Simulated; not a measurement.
Level of theory: DFT PBE, scalar-relativistic, plane waves, PAW. Settings: cutoff 420 eV, Γ-centred meshes spaced at most about 0.3 Å⁻¹, and about 0.25 Å⁻¹ or finer for metals (2π included), Gaussian smearing. No spin polarisation.

All energies are static (0 K, no zero-point motion).

Compare these two cells of ZrSb4S3, each relaxed at this level.

A. Space group Pm (No. 6), monoclinic, a = 4.179 Å, b = 3.909 Å, c = 13.166 Å, β = 97.3°. Zr is surrounded by 7 Sb at 2.94–3.10 Å; around Sb on its first site lie 4 Zr at 2.94 Å; Sb on its second site is surrounded by 2 S at 2.53 Å, 2 S at 2.79–2.85 Å and 2 S at 3.25 Å; around Sb on its third site lie 2 S at 2.57 Å and 2 Zr at 2.97–2.98 Å; S on its first site has 2 Sb at 2.61 Å and 1 Sb at 2.79 Å; 3 more sites not described.

B. Space group R-3m (No. 166), trigonal, a = 3.747 Å, c = 54.090 Å. Zr is surrounded by 6 S at 2.59 Å; Sb on its first site is surrounded by 3 Sb at 2.98 Å; Sb on its second site has 3 S at 2.93 Å and 3 Sb at 2.98 Å; S on a site of symmetry 3m is surrounded by 3 Zr at 2.59 Å; S on a site of symmetry -3m has 6 Sb at 2.93 Å.

Problem. Which would you expect to be lower, and how large is the difference?

Solution. B is lower, by 262 meV/atom. A has space group Pm (No. 6), 26.7 Å³/atom and no gap on its mesh; B has space group R-3m (No. 166), 27.4 Å³/atom and no gap. Counting S or Sb atoms around Zr (for each partner element, those within 1.25 times its shortest distance or 1.15 times the sum of covalent radii, where it is the nearest in units of that sum or under 1.3), A has Zr 7 and B has Zr 6. B holds Sb–Sb nets (shortest 2.98 Å); in A the shortest Sb–Sb distance is 3.42 Å, near bonding range too. Both come from invented guesses.

No dispersion correction is applied, so the spacing and binding between layers, chains or molecules are poorly described (R-3m), and this can change margins and order among such cells. These runs have no spin–orbit coupling, which can matter for Sb. Cells relaxed within their symmetry can be saddle points.

The preference for B by 262 meV/atom most likely reflects which elements are paired. Zirconium is strongly electropositive and binds sulfur, the more electronegative and harder partner, better than antimony. B gives it Zr–S contacts at 2.59 Å, much as in zirconium disulfide, and leaves much of the antimony bonded to itself. A instead joins Zr to Sb and leaves S bonded largely to Sb. Its shortest Sb–S bonds, at 2.53 Å, are normal covalent ones, whereas those in B, at 2.93 Å, are long and weak, so the gain from Zr–S and Sb–Sb bonding apparently outweighs this loss. Packing doesn't explain the order, since the less stable cell is the denser one.

With Zr and S in their usual oxidation states, antimony in B is left only slightly oxidised on average, which fits Sb–Sb bonding and the absence of a gap. The comparison ranks these two arrangements only; it doesn't show that B would resist separating into zirconium disulfide, antimony and antimony sulfide, a plausible route given its bonding.
